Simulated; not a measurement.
# WO2 (element-swapped structure): how the settings move a single-point run

Aim: see which settings change the result for WO2 (element-swapped structure), by how much, and at what cost.

Program: an electronic-structure code. Level of theory: reference: DFT r2SCAN+U, plane waves, PAW, scalar-relativistic, collinear spin. These are calculated values, not measurements.

### 1 Starting point

It takes space group P4_2/mnm (No. 136, tetragonal). The conventional cell has a = 4.779 Å, b = 4.779 Å, c = 3.142 Å, α = 90.00°, β = 90.00°, γ = 90.00°. Around W (site symmetry mmm) lie 6 O at 2.05 Å. Around O (site symmetry m2m) lie 3 W at 2.05 Å.

Structure file:

```
CELL_PARAMETERS angstrom
4.77919 0.00000 0.00000
0.00000 4.77919 0.00000
0.00000 0.00000 3.14161
ATOMIC_POSITIONS crystal
W 0.00000 0.00000 0.00000
W 0.50000 0.50000 0.50000
O 0.30400 0.30400 0.00000
O 0.69600 0.69600 0.00000
O 0.80400 0.19600 0.50000
O 0.19600 0.80400 0.50000
```

### 2 Baseline

input.yaml reads:

```yaml
crystal:
  lattice:
    - [4.77918879, 0.0, 0.0]
    - [0.0, 4.77918879, 0.0]
    - [0.0, 0.0, 3.14160776]
  atoms:
    - { symbol: W, position: [0.0, 0.0, 0.0], spin: -1.1 }
    - { symbol: W, position: [0.5, 0.5, 0.5], spin: -1.1 }
    - { symbol: O, position: [0.304, 0.304, 0.0] }
    - { symbol: O, position: [0.696, 0.696, 0.0] }
    - { symbol: O, position: [0.804, 0.196, 0.5] }
    - { symbol: O, position: [0.196, 0.804, 0.5] }
kpoints:
  mp_grid: { grid: [4, 4, 6], shift: [0, 0, 0] }
magnetization:
  spin_polarized: true
scf:
  occupations: { method: fermi_dirac, width: 0.0173 }
hamiltonian:
  pseudopotentials: { kind: paw }
  xc: r2scan
  hubbard:
    projectors: all-electron-ortho-atomic
    sites: [{ species: W, l: d, u_eff: 1.79 }]
basis:
  ecutwfc: 500
output:
  forces: true
  stress: true
  eigenvalues: true
```

Command:

```sh
$ dft run input.yaml --threads 1 --pin off --max-ram 2560MiB --backend cpu --events-out ev --progress --plain --runs-dir out
```

The log of the run (excerpt; [...] marks lines left out):

```text
Warning: RAYON_NUM_THREADS=1 ignored (pool sized by the plan → 1); use --threads N
W: projections on atomic orbitals take those of the free atom [Kr 4d10 4f14] 5s2 5p6 5d4 6s2, of charge +0.00 (hamiltonian.pseudopotentials.projection_atoms); the dataset's partial waves leave at most 6.5e-5 of an orbital's norm unspanned inside its sphere
O: projections on atomic orbitals take those of the free atom [He] 2s2 2p4, of charge +0.00 (hamiltonian.pseudopotentials.projection_atoms); the dataset's partial waves leave at most 1.9e-8 of an orbital's norm unspanned inside its sphere
[...]
Pseudopotentials: kind: paw
Pseudopotential: W, paw, valence charge 14, recommended cutoff 500 eV (meta_gga), W.paw
[...]
Free energy (F): -23066.501160 eV
[...]
E sigma→0 (E₀):  -23066.500565 eV
Entropy (-TS):   -0.001189 eV (-0.198 meV/atom)
Fermi energy:    12.931391 eV
[...]
--- Forces (eV/Å), atoms counted from 1 ---
  atom   1  W      0.00000000    -0.00000000     0.00000000
  atom   2  W      0.00000000     0.00000000     0.00000000
  atom   3  O     -0.30091319    -0.30091319     0.00000000
  atom   4  O      0.30091319     0.30091319     0.00000000
  atom   5  O     -0.30091319     0.30091319     0.00000000
  atom   6  O      0.30091319    -0.30091319     0.00000000
[...]
--- Stress (GPa, compression-positive) ---
      -10.580546       0.000000       0.000000
        0.000000     -10.580546       0.000000
        0.000000       0.000000       5.868119
  P = ⅓ Tr σ = -5.0977 GPa (-50.977 kbar)
--- Band table (eV; the first three rows and the last of 48) ---
[...]
Occupation matrices written to <dir>
```

It took 42 s on 1 thread of Intel Xeon Platinum 8559C (Emerald Rapids), shared host; peak memory 0.79 GiB.

### 3 Changing settings: lower_state_search standard

Changes to input.yaml since step 2:

```diff
@@ -18,2 +18,3 @@
   occupations: { method: fermi_dirac, width: 0.0173 }
+  lower_state_search: standard
 hamiltonian:
@@ -30 +31,5 @@
   eigenvalues: true
+  write_density: true
+  write_potential: true
+  elf: true
+  volumetric_format: npy
```

Command:

```sh
$ dft run input.yaml --threads 1 --pin off --max-ram 2560MiB --backend cpu --events-out ev --progress --plain --runs-dir out
```

The log of the run (excerpt; [...] marks lines left out):

```text
Warning: RAYON_NUM_THREADS=1 ignored (pool sized by the plan → 1); use --threads N
W: projections on atomic orbitals take those of the free atom [Kr 4d10 4f14] 5s2 5p6 5d4 6s2, of charge +0.00 (hamiltonian.pseudopotentials.projection_atoms); the dataset's partial waves leave at most 6.5e-5 of an orbital's norm unspanned inside its sphere
[...]
  atom   3  O     -0.30091284    -0.30091284     0.00000000
  atom   4  O      0.30091284     0.30091284     0.00000000
  atom   5  O     -0.30091284     0.30091284     0.00000000
  atom   6  O      0.30091284    -0.30091284     0.00000000
[...]
--- Stress (GPa, compression-positive) ---
      -10.580549       0.000000       0.000000
        0.000000     -10.580549       0.000000
        0.000000       0.000000       5.868127
  P = ⅓ Tr σ = -5.0977 GPa (-50.977 kbar)
--- Band table (eV; the first three rows and the last of 48) ---
[...]
Occupation matrices written to <dir>
```

Wall time 59 s (1 thread of Intel Xeon Platinum 8559C (Emerald Rapids), shared host); peak memory 0.81 GiB.

The changed input (search for lower states) leaves the energy the same to the digits printed.

### 4 Changing settings: lower_state_search standard, xc pbesol

Changes to input.yaml since step 2:

```diff
@@ -18,5 +18,6 @@
   occupations: { method: fermi_dirac, width: 0.0173 }
+  lower_state_search: standard
 hamiltonian:
   pseudopotentials: { kind: paw }
-  xc: r2scan
+  xc: pbesol
   hubbard:
```

Command:

```sh
$ dft run input.yaml --threads 1 --pin off --max-ram 2560MiB --backend cpu --events-out ev --progress --plain --runs-dir out
```

The log of the run (excerpt; [...] marks lines left out):

```text
Warning: RAYON_NUM_THREADS=1 ignored (pool sized by the plan → 1); use --threads N
W: projections on atomic orbitals take those of the free atom [Kr 4d10 4f14] 5s2 5p6 5d4 6s2, of charge +0.00 (hamiltonian.pseudopotentials.projection_atoms); the dataset's partial waves leave at most 6.5e-5 of an orbital's norm unspanned inside its sphere
[...]
  atom   3  O     -0.12504136    -0.12504136     0.00000000
  atom   4  O      0.12504136     0.12504136     0.00000000
  atom   5  O     -0.12504136     0.12504136     0.00000000
  atom   6  O      0.12504136    -0.12504136     0.00000000
[...]
--- Stress (GPa, compression-positive) ---
      -12.408183       0.000000       0.000000
        0.000000     -12.408183       0.000000
        0.000000       0.000000       1.414885
  P = ⅓ Tr σ = -7.8005 GPa (-78.005 kbar)
--- Band table (eV; the first three rows and the last of 48) ---
[...]
Occupation matrices written to <dir>
```

Wall time 8.8 s (1 thread of Intel Xeon Platinum 8559C (Emerald Rapids), shared host); peak memory 0.52 GiB.

Total energies don't compare across a change of functional; the pressure goes from -5.1 to -7.8 GPa and the largest force goes from 0.43 to 0.18 eV/Å. The search for lower states changed too. Cost: 16 SCF cycles against 18, 8.8 s against 42 s.

(Part 1 of 3 ends here.)
